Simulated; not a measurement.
Level of theory: DFT PBE, scalar-relativistic, plane waves, PAW. Settings: cutoff 420 eV, Γ-centred meshes spaced at most about 0.3 Å⁻¹, and about 0.25 Å⁻¹ or finer for metals (2π included), Gaussian smearing. No spin polarisation.

These are static total energies at zero pressure.

Question: Which of these relaxed structures of Al2BSb3 is the lowest in energy?
1.

```xyz
6
Lattice="-2.0724 2.0724 9.0798 2.0724 -2.0724 9.0798 2.0724 2.0724 -9.0798" Properties=species:S:1:pos:R:3 pbc="T T T"
Al    0.0000    0.0000   11.9838
Al    0.0000    0.0000    6.1759
B     0.0000    0.0000    0.0000
Sb    0.0000    2.0724    1.2473
Sb    2.0724    0.0000    4.5399
Sb    0.0000    2.0724    7.8325
```

2.

```xyz
6
Lattice="4.1767 0.0000 0.0000 -2.0883 3.6171 0.0000 0.0000 0.0000 10.4174" Properties=species:S:1:pos:R:3 pbc="T T T"
Al    0.0000    2.4114    0.1252
Al    2.0883    1.2057    6.8433
B     0.0000    0.0000    3.5197
Sb    2.0883    1.2057    9.5175
Sb    0.0000    0.0000    5.8182
Sb    0.0000    2.4114    2.8239
```

3.

```xyz
12
Lattice="4.1573 0.0000 0.0000 -2.0786 3.6003 0.0000 0.0000 0.0000 20.9706" Properties=species:S:1:pos:R:3 pbc="T T T"
Al    2.0786    1.2001   10.6120
Al    2.0786    1.2001   17.3863
Al    0.0000    2.4002    0.1267
Al    0.0000    2.4002    6.9010
B     2.0786    1.2001    3.5408
B     0.0000    2.4002   14.0261
Sb    2.0786    1.2001    5.8578
Sb    2.0786    1.2001   13.3212
Sb    2.0786    1.2001   20.0597
Sb    0.0000    2.4002    2.8359
Sb    0.0000    2.4002    9.5744
Sb    0.0000    2.4002   16.3431
```

Answer: 1. The next of these, cell 2, lies 17 meV/atom higher. Forms: cell 1 I-4m2; cell 2 P3m1; cell 3 P6_3mc. Counting Sb atoms around Al and B (those within 1.25 times the shortest such distance or 1.15 times the sum of covalent radii; a plus sign parts nearer from farther groups): cell 1 has Al 4, B 4; cell 2 has Al 4, B 1+3; cell 3 has Al 4, B 4. All come from invented guesses. The lowest form computed isn't among them: it has Al and B ordered on wurtzite sites, space group Cmc2_1 (No. 36), 25.7 Å³/atom and lies 74 meV/atom below the best shown. Even the lowest of the cells shown lies +0.16 eV/atom against the elements.

For metals, differences of a few meV/atom aren't resolved. These runs have no spin–orbit coupling, which can matter for Sb. Cells relaxed within their symmetry can be saddle points. Some types were kept out of the candidates beforehand, so the set may lack a known form.
